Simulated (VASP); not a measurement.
# SrO in VASP: relaxation of the atoms with PBE+D3(BJ)

Aim: the relaxation of the atoms of SrO with PBE+D3(BJ).

Program: VASP 6.6.1. These are calculated values, not measurements. Logs are shortened: lines on timing, memory, paths and dates and some standing lists are left out, and cuts for length are marked.

**1. Starting point**

The cell holds a slab with vacuum, 16 atoms: a = 3.648 Å, b = 5.158 Å, c = 26.766 Å, α = 90.00°, β = 90.00°, γ = 90.00°.

The cell was built by a generator and needn't be a form met in nature.

**2. Relaxation of the atoms, PBE+D3(BJ)**

INCAR reads:

```
SYSTEM = SrO
  PREC = Accurate
  ENCUT = 520
  EDIFF = 1E-6
  ISMEAR = 0
  SIGMA = 0.03
  LREAL = .False.
  LASPH = .True.
  NELM = 120
  ALGO = Fast
  ISIF = 2
  LWAVE = .False.
  LCHARG = .False.
  LDIPOL = .True.
  IDIPOL = 3
  DIPOL = 0.5 0.5 0.500
  GGA = PE
  IVDW = 12
  IBRION = 2
  NSW = 90
  EDIFFG = -0.01
  KPAR = 4
```

KPOINTS reads:

```
Automatic mesh
0
Gamma
  7 5 1
  0 0 0
```

POSCAR reads:

```
SrO
1.0
    3.6475679200      0.0000000000      0.0000000000
    0.0000000000      5.1584400000      0.0000000000
    0.0000000000      0.0000000000     26.7664854000
Sr O
8 8
Direct
    0.0000000000      0.0000000000      0.2615210700
    0.5000000000      0.5000000000      0.3296568400
    1.0000000000      0.0000000000      0.3977963600
    0.5000000000      0.5000000000      0.4659321200
    1.0000000000      0.0000000000      0.5340678800
    0.5000000000      0.5000000000      0.6022036400
    1.0000000000      0.0000000000      0.6703431600
    0.5000000000      0.5000000000      0.7384789300
    0.0000000000      0.5000000000      0.2615210700
    0.5000000000      0.0000000000      0.3296568400
    0.0000000000      0.5000000000      0.3977963600
    0.5000000000      0.0000000000      0.4659321200
    1.0000000000      0.5000000000      0.5340678800
    0.5000000000      0.0000000000      0.6022036400
    1.0000000000      0.5000000000      0.6703431600
    0.5000000000      0.0000000000      0.7384789300
```

Potentials or basis: VASP PAW PBE potentials, release 64 (Sr_sv, O).

Command:

```console
$ cat potpaw_PBE.64/Sr_sv/POTCAR potpaw_PBE.64/O/POTCAR > POTCAR
$ mpirun -np 4 vasp_std > vasp.out
```

OUTCAR:

```text
SYSTEM = SrO
   PREC = Accurate
   ENCUT = 520
   EDIFF = 1E-6
   ISMEAR = 0
   LREAL = .False.
   LASPH = .True.
   NELM = 120
   ISIF = 2
   GGA = PE
   IVDW = 12
   IBRION = 2
   NSW = 90
   EDIFFG = -0.01
 IVDW          = 12

 ion  position               nearest neighbor table
   1  0.000  0.000  0.262-  10 2.58  10 2.58   9 2.58   9 2.58   2 3.65   2 3.65   2 3.65   2 3.65
                             3 3.65
   2  0.500  0.500  0.330-   9 2.58   9 2.58  10 2.58  10 2.58  11 2.58  11 2.58   1 3.65   1 3.65
                             1 3.65   1 3.65   3 3.65   3 3.65   3 3.65   3 3.65   4 3.65
   3  0.000  0.000  0.398-  12 2.58  12 2.58  11 2.58  11 2.58  10 2.58  10 2.58   5 3.65   4 3.65
                             4 3.65   4 3.65   4 3.65   2 3.65   2 3.65   2 3.65   2 3.65   1 3.65
   4  0.500  0.500  0.466-  11 2.58  11 2.58  13 2.58  13 2.58  12 2.58  12 2.58   6 3.65   3 3.65
                             3 3.65   3 3.65   3 3.65   5 3.65   5 3.65   5 3.65   5 3.65   2 3.65
   5  0.000  0.000  0.534-  14 2.58  14 2.58  12 2.58  12 2.58  13 2.58  13 2.58   3 3.65   6 3.65
                             6 3.65   6 3.65   6 3.65   4 3.65   4 3.65   4 3.65   4 3.65   7 3.65
   6  0.500  0.500  0.602-  13 2.58  13 2.58  14 2.58  14 2.58  15 2.58  15 2.58   4 3.65   5 3.65
                             5 3.65   5 3.65   5 3.65   7 3.65   7 3.65   7 3.65   7 3.65   8 3.65
   7  0.000  0.000  0.670-  16 2.58  16 2.58  15 2.58  15 2.58  14 2.58  14 2.58   8 3.65   8 3.65
                             8 3.65   8 3.65   6 3.65   6 3.65   6 3.65   6 3.65   5 3.65
   8  0.500  0.500  0.738-  15 2.58  15 2.58  16 2.58  16 2.58   7 3.65   7 3.65   7 3.65   7 3.65
                             6 3.65
   9  0.000  0.500  0.262-   2 2.58   2 2.58   1 2.58   1 2.58
  10  0.500  0.000  0.330-   1 2.58   1 2.58   2 2.58   2 2.58   3 2.58   3 2.58
  11  0.000  0.500  0.398-   4 2.58   4 2.58   3 2.58   3 2.58   2 2.58   2 2.58
  12  0.500  0.000  0.466-   3 2.58   3 2.58   5 2.58   5 2.58   4 2.58   4 2.58
  13  0.000  0.500  0.534-   6 2.58   6 2.58   4 2.58   4 2.58   5 2.58   5 2.58
  14  0.500  0.000  0.602-   5 2.58   5 2.58   6 2.58   6 2.58   7 2.58   7 2.58
  15  0.000  0.500  0.670-   8 2.58   8 2.58   7 2.58   7 2.58   6 2.58   6 2.58
  16  0.500  0.000  0.738-   7 2.58   7 2.58   8 2.58   8 2.58

  LATTYP: Found a simple orthorhombic cell.
 ALAT       =     3.6475679200
 B/A-ratio  =     1.4142135563
 C/A-ratio  =     7.3381732670

  Lattice vectors:

 A1 = (   3.6475679200,   0.0000000000,   0.0000000000)
 A2 = (   0.0000000000,   5.1584400000,   0.0000000000)
 A3 = (   0.0000000000,   0.0000000000,  26.7664854000)

Analysis of symmetry for initial positions (statically):
=====================================================================
 Subroutine PRICEL returns:
 Original cell was already a primitive cell.

 Routine SETGRP: Setting up the symmetry group for a
 simple orthorhombic supercell.

 Subroutine GETGRP returns: Found  8 space group operations
 (whereof  4 operations were pure point group operations)
 out of a pool of  8 trial point group operations.

The static configuration has the point symmetry C_2v.
 The point group associated with its full space group is D_2h.

Analysis of symmetry for dynamics (positions and initial velocities):
=====================================================================
 Subroutine PRICEL returns:
 Original cell was already a primitive cell.

 Routine SETGRP: Setting up the symmetry group for a
 simple orthorhombic supercell.

 Subroutine GETGRP returns: Found  8 space group operations
 (whereof  4 operations were pure point group operations)
 out of a pool of  8 trial point group operations.

The dynamic configuration has the point symmetry C_2v.
 The point group associated with its full space group is D_2h.

 Subroutine INISYM returns: Found  8 space group operations
 (whereof  4 operations are pure point group operations),
 and found     1 'primitive' translations

----------------------------------------------------------------------------------------

                                     Primitive cell

  volume of cell :     503.6318

  direct lattice vectors                    reciprocal lattice vectors
     3.647567920  0.000000000  0.000000000     0.274155279  0.000000000  0.000000000
     0.000000000  5.158440000  0.000000000     0.000000000  0.193857058  0.000000000
     0.000000000  0.000000000 26.766485400     0.000000000  0.000000000  0.037360153

  length of vectors
     3.647567920  5.158440000 26.766485400     0.274155279  0.193857058  0.037360153

  position of ions in fractional coordinates (direct lattice)
     0.000000000  0.000000000  0.261521070
     0.500000000  0.500000000  0.329656840
[... 81 lines left out ...]
   NGXF,Y,Z  is equivalent  to a cutoff of  25.52, 25.78, 24.84 a.u.
 SYSTEM =  SrO
   PREC   = accura    normal or accurate (medium, high low for compatibility)
   ISTART =      0    job   : 0-new  1-cont  2-samecut
   ICHARG =      2    charge: 1-file 2-atom 10-const
   ISPIN  =      1    spin polarized calculation?
   LNONCOLLINEAR =      F non collinear calculations
   LSORBIT =      F    spin-orbit coupling
   LASPH  =      T    aspherical Exc in radial PAW
   ENCUT  =  520.0 eV  38.22 Ry    6.18 a.u.   6.78  9.59 49.77*2*pi/ulx,y,z
   NELM   =    120;   NELMIN=  2; NELMDL= -5     # of ELM steps
   EDIFF  = 0.1E-05   stopping-criterion for ELM
   LREAL  =      F    real-space projection
   EDIFFG = -.1E-01   stopping-criterion for IOM
   NSW    =     90    number of steps for IOM
   IBRION =      2    ionic relax: 0-MD 1-quasi-New 2-CG
   NFREE  =      1    steps in history (QN), initial steepest desc. (CG)
   ISIF   =      2    stress and relaxation
   ISYM   =      2    0-nonsym 1-usesym 2-fastsym
   POTIM  = 0.5000    time-step for ionic-motion
   TEBEG  =    0.0;   TEEND  =   0.0 temperature during run
   PSTRESS=    0.0 pullay stress
   NELECT =     128.0000    total number of electrons
   NUPDOWN=      -1.0000    fix difference up-down
   EMIN   =  10.00;   EMAX   =-10.00  energy-range for DOS
   EFERMI =   0.00;   METHOD = LEGACY
   ISMEAR =     0;   SIGMA  =   0.03  broadening in eV -4-tet -1-fermi 0-gaus
   EFERMI_NEDOS =   21; number of points for ismear=-14 and -15
   IALGO  =     68    algorithm
   IMIX   =      4    mixing-type and parameters
     AMIX     =   0.40;   BMIX     =  1.00
     AMIX_MAG =   1.60;   BMIX_MAG =  1.00
  volume/ion in A,a.u.               =      31.48       212.42
  Fermi-wavevector in a.u.,A,eV,Ry     =   1.036988  1.959623 14.630948  1.075344
  Thomas-Fermi vector in A             =   2.171405
   LORBIT       =      0    0 simple, 1 ext, 2 COOP (PROOUT), +10 PAW based schemes
   GGA     = PE    functional components
   LHFCALC =     F    Hartree Fock is set to
   AEXX    =    0.0000 exact exchange contribution
   IVDW    =    12    specifies the selected vdW correction
   LEPSILON=     F    determine dielectric tensor
   LRPA    =     F    only Hartree local field effects (RPA)
 conjugate gradient relaxation of ions
 non-spin polarized calculation
 RMM-DIIS sequential band-by-band and
 Gauss-broadening in eV      SIGMA  =   0.03
  energy-cutoff  :      520.00
  volume of cell :      503.63
 maximum number of plane-waves:     13606
 NGX is ok and might be reduce to    28
   NGX = 13   NGY = 19   NGZ = 99

--------------------------------------- Ionic step        1  -------------------------------------------

 number of electron     128.0000027 magnetization

 Free energy of the ion-electron system (eV)
  ---------------------------------------------------
  ext. energy  EPLUGINS =         0.00000000
  ---------------------------------------------------
  free energy    TOTEN  =       -93.32262887 eV

  energy without entropy =      -93.32262887  energy(sigma->0) =      -93.32262887

------------------------ aborting loop because EDIFF is reached ----------------------------------------

 Edisp (eV)   -3.19272

 E8    (eV) :    -1.5812
[... 45 lines left out ...]
--------------------------------------- Ionic step        2  -------------------------------------------

 number of electron     128.0000032 magnetization

 E-fermi :   0.0443     XC(G=0):  -6.0491

 val. band max:       -0.1553315958   @ k =   0.0000   0.0000   0.0000
 cond. band min:       1.5460023153   @ k =   0.0000   0.0000   0.0000
 fundamental gap:      1.7013339112
 Fermi energy:         0.0442501466

 k-point     1 :       0.0000    0.0000    0.0000
  band No.  band energies     occupation
      1     -34.5138      2.00000
      2     -34.5138      2.00000
      3     -33.4421      2.00000
      4     -33.4289      2.00000
      5     -33.2532      2.00000
      6     -33.1812      2.00000
[... 1038 lines left out ...]
  FREE ENERGIE OF THE ION-ELECTRON SYSTEM (eV)
  ---------------------------------------------------
  free  energy   TOTEN  =       -96.8537594963 eV

  energy  without entropy=      -96.8537594963  energy(sigma->0) =      -96.85375950

 dipolmoment           0.000000      0.000000      0.000000 electrons x Angstroem

[... ionic steps 4 to 19 ...]

--------------------------------------- Ionic step       20  -------------------------------------------

 number of electron     128.0000031 magnetization

------------------------ aborting loop because EDIFF is reached ----------------------------------------
[... 103 lines left out ...]
--------------------------------------- Ionic step       22  -------------------------------------------

 number of electron     128.0000032 magnetization

 dipolmoment           0.000000      0.000000     -0.000000 electrons x Angstroem

 Free energy of the ion-electron system (eV)
  ---------------------------------------------------
  ext. energy  EPLUGINS =         0.00000000
  ---------------------------------------------------
  free energy    TOTEN  =       -93.70665793 eV

  energy without entropy =      -93.70665793  energy(sigma->0) =      -93.70665793

 E-fermi :  -0.1006     XC(G=0):  -5.9896

 val. band max:       -0.2494775537   @ k =   0.0000   0.0000   0.0000
 cond. band min:       1.5564236111   @ k =   0.0000   0.0000   0.0000
 fundamental gap:      1.8059011648
 Fermi energy:        -0.1005531022

 k-point     1 :       0.0000    0.0000    0.0000
  band No.  band energies     occupation
      1     -34.1637      2.00000
      2     -34.1637      2.00000
      3     -33.4058      2.00000
      4     -33.3977      2.00000
      5     -33.1262      2.00000
      6     -33.0513      2.00000
[... 937 lines left out ...]
     75       5.3916      0.00000
     76       5.6026      0.00000

------------------------ aborting loop because EDIFF is reached ----------------------------------------

 vacuum level on the upper side and lower side of the slab       (xc-potential included)        -0.006        -0.006

 Edisp (eV)   -3.19822

 E8    (eV) :    -1.5834

  FORCE on cell =-STRESS in cart. coord.  units (eV):
  Direction    XX          YY          ZZ          XY          YZ          ZX
  --------------------------------------------------------------------------------------
  -------------------------------------------------------------------------------------
  Total       4.46793    -7.13968    -0.21640     0.00000     0.00000     0.00000
  in kB      14.21360   -22.71310    -0.68842     0.00000     0.00000     0.00000
  external pressure =       -3.06 kB  Pullay stress =        0.00 kB
[... 31 lines left out ...]
  FREE ENERGIE OF THE ION-ELECTRON SYSTEM (eV)
  ---------------------------------------------------
  free  energy   TOTEN  =       -96.9048767514 eV

  energy  without entropy=      -96.9048767514  energy(sigma->0) =      -96.90487675

 reached required accuracy - stopping structural energy minimisation

 vacuum level on the upper side and lower side of the slab         2.899         2.899
```

It took 32 min on 4 MPI ranks of AMD EPYC 9R14 (Zen 4), shared host; peak memory 0.78 GiB.

What came out:

```yaml
Free_energy: -96.9049 eV
Energy_gained_by_relaxing: 24.3 meV/atom
Ionic_steps: 22
Largest_force_after_relaxing: 0.007 eV/Å
Band_gap_on_the_k_mesh: 1.81 eV, direct
Dispersion_energy_per_atom: -0.200 eV
```

Forces in eV/Å, atoms in the order of the input:
```
Sr   0.000  0.000 -0.004
Sr   0.000  0.000  0.001
Sr   0.000  0.000  0.001
Sr   0.000  0.000 -0.007
Sr   0.000  0.000  0.007
Sr   0.000  0.000 -0.001
Sr   0.000  0.000 -0.001
Sr   0.000  0.000  0.004
O    0.000  0.000  0.006
O    0.000  0.000  0.000
O    0.000  0.000  0.000
O    0.000  0.000 -0.006
O    0.000  0.000  0.006
O    0.000  0.000  0.000
O    0.000  0.000  0.000
O    0.000  0.000 -0.006
```

Step by step:
| step | energy change (eV) | largest force (eV/Å) | pressure (GPa) |
| --- | --- | --- | --- |
| 1 | 0.0000 | 0.8750 | -1.19 |
| 2 | -0.1840 | 0.6209 | -1.03 |
| 3 | -0.3384 | 0.4665 | -0.44 |
| 4 | -0.3391 | 0.4101 | -0.48 |
| 5 | -0.3703 | 0.1269 | -0.36 |
| 6 | -0.3712 | 0.1821 | -0.33 |
| 7 | -0.3813 | 0.0968 | -0.34 |
| 8 | -0.3855 | 0.1440 | -0.36 |
| 9 | -0.3883 | 0.0515 | -0.36 |
| 10 | -0.3886 | 0.0578 | -0.37 |
| 11 | -0.3893 | 0.0179 | -0.36 |
| 12 | -0.3893 | 0.0132 | -0.36 |
| 13 | -0.3893 | 0.0140 | -0.36 |
| 14 | -0.3893 | 0.0116 | -0.36 |
| 15 | -0.3894 | 0.0169 | -0.35 |
| 16 | -0.3894 | 0.0149 | -0.35 |
| 17 | -0.3894 | 0.0107 | -0.35 |
| 18 | -0.3894 | 0.0213 | -0.33 |
| 19 | -0.3894 | 0.0169 | -0.34 |
| 20 | -0.3895 | 0.0117 | -0.33 |
| 21 | -0.3895 | 0.0141 | -0.31 |
| 22 | -0.3895 | 0.0073 | -0.31 |

Final structure:
```cif
data_structure
_symmetry_space_group_name_H-M 'P 1'
_symmetry_Int_Tables_number 1
_cell_length_a 3.6476
_cell_length_b 5.1584
_cell_length_c 26.7665
_cell_angle_alpha 90.000
_cell_angle_beta 90.000
_cell_angle_gamma 90.000
_cell_volume 503.63
loop_
_atom_site_label
_atom_site_type_symbol
_atom_site_fract_x
_atom_site_fract_y
_atom_site_fract_z
_atom_site_occupancy
Sr1 Sr 0.00000 0.00000 0.26382 1
Sr2 Sr 0.50000 0.50000 0.32698 1
Sr3 Sr 0.00000 0.00000 0.39816 1
Sr4 Sr 0.50000 0.50000 0.46565 1
Sr5 Sr 0.00000 0.00000 0.53435 1
Sr6 Sr 0.50000 0.50000 0.60184 1
Sr7 Sr 0.00000 0.00000 0.67302 1
Sr8 Sr 0.50000 0.50000 0.73618 1
O1 O 0.00000 0.50000 0.26791 1
O2 O 0.50000 0.00000 0.32401 1
O3 O 0.00000 0.50000 0.40042 1
O4 O 0.50000 0.00000 0.46371 1
O5 O 0.00000 0.50000 0.53629 1
O6 O 0.50000 0.00000 0.59958 1
O7 O 0.00000 0.50000 0.67599 1
O8 O 0.50000 0.00000 0.73209 1
```

Levels at points of the mesh, in eV from the valence-band top:
| k point | band 61 | band 62 | band 63 | band 64 | band 65 | band 66 | band 67 | band 68 |
| --- | --- | --- | --- | --- | --- | --- | --- | --- |
| (0.00, 0.00, 0.00) | -0.19 | -0.19 | -0.01 | 0.00 | 1.81 | 1.85 | 3.03 | 3.17 |
